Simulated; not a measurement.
# Structure relaxation of BW₂

Theory: DFT PBE, scalar-relativistic, plane waves, PAW. Cutoff 420 eV, Γ-centred k mesh, Gaussian smearing, no spin polarisation in the final step.

BW₂ was placed on the ThSi2 structure type (I4_1/amd, No. 141), with B in place of Th, W in place of Si, at a guessed volume.

```yaml
crystal:
  lattice:
    - [-1.74620, 1.74620, 6.07149]
    - [1.74620, -1.74620, 6.07149]
    - [1.74620, 1.74620, -6.07149]
  atoms:
    - { symbol: B, position: [0.00000, 0.00000, 0.00000] }
    - { symbol: B, position: [0.75000, 0.25000, 0.50000] }
    - { symbol: W, position: [0.41650, 0.41650, 0.00000] }
    - { symbol: W, position: [0.16650, 0.66650, 0.50000] }
    - { symbol: W, position: [0.33350, 0.83350, 0.50000] }
    - { symbol: W, position: [0.58350, 0.58350, 0.00000] }
```

Cell and atoms relax at zero pressure; the relaxation can't lower the symmetry of the start. After a coarse first stage the cell is made exact in the group found at 0.06 Å.

The zero of energy is the elements' standard structures at the same level; no fitted shifts are applied.

(1) What does it relax into?

(2) What are its volume, energy, density and gap?

## Answers

(1) It keeps I4_1/amd (No. 141), but not the shape of the type it started on. Conventional cell: a = 2.785 Å, c = 20.516 Å. B is coordinated by 8 W at 2.37 Å and 4 B at 2.78 Å; W has 4 B at 2.37 Å and 7 W at 2.65–2.84 Å.

```xyz
6
Lattice="-1.3925 1.3925 10.2581 1.3925 -1.3925 10.2581 1.3925 1.3925 -10.2581" Properties=species:S:1:pos:R:3 pbc="T T T"
B     0.0000    0.0000    0.0000
B     0.0000    1.3925    5.1290
W     0.0000    0.0000    8.9318
W     1.3925    0.0000    3.8028
W     1.3925    0.0000    6.4553
W     0.0000    0.0000   11.5844
```

(2) The volume per atom is 13.26 Å³, the density is 15.80 g/cm³ and the energy over the elements is 0.48 eV/atom. The gap on the 18×18×18 mesh is 0 eV (a metal).

The final run used a 18×18×18 mesh on its 6-atom cell and 0.10 eV smearing. For metals, differences of a few meV/atom aren't resolved. Spin–orbit coupling is left out. Symmetry constrained the relaxation, so the result can be a saddle point.

Cost: 3 runs of about 4.7 core-minutes in all, on Intel Xeon 6975P-C (Granite Rapids) (shared hosts).